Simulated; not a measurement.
How far is this Mg3ZnO4 from the hull?

Theory: DFT PBE, scalar-relativistic, plane waves, PAW. All cells share a 420 eV cutoff and Γ-centred k meshes spaced about 0.3 Å⁻¹ or finer (0.25 for metals, 2π included). No spin polarisation.

Formation energies are uncorrected and refer to the elements' standard structures at the same level (O₂ as a molecule).

These are static total energies at zero pressure.

The competitors are the elements and 18 reference phases of this chemical system (from databases or known types, among them Mg15Zn, Mg2Zn, Mg2Zn11, Mg2ZnO3, Mg3Zn, Mg3ZnO4, Mg5Zn, MgO), relaxed at the same level; some compounds that the part of the Crystallography Open Database at hand lists (Mg21Zn25, Mg4Zn7) aren't among them, so the margin is a lower bound.

The candidate was reached from: Mg and Zn ordered on rock salt sites.

```xyz
8
Lattice="-2.1356 2.1356 4.2800 2.1356 -2.1356 4.2800 2.1356 2.1356 -4.2800" Properties=species:S:1:pos:R:3 pbc="T T T"
Mg    0.0000    0.0000    0.0000
Mg    0.0000    2.1356    2.1400
Mg    2.1356    0.0000    2.1400
Zn    0.0000    0.0000    4.2800
O     0.0000    0.0000    6.4605
O     0.0000    2.1356    0.0000
O     0.0000    0.0000    2.0995
O     2.1356    0.0000    0.0000
```

The lowest competing mixture at this composition:

```csv
phase,space group,source,share of atoms,ΔE_f (eV/atom)
MgO,Fm-3m (No. 225),Materials Project,0.7500,-2.685
ZnO,P6_3mc (No. 186),Materials Project,0.2500,-1.424
```

Q: What are the hull's energy here, the candidate's formation energy and its margin?

A: The hull lies at -2.370 eV/atom, the weighted sum of the last column. The candidate has -2.337 eV/atom, which is at least 33 meV/atom above it. The candidate matches no cell in the subsets of the Crystallography Open Database and the Materials Project at hand. Phonons aren't part of this comparison.
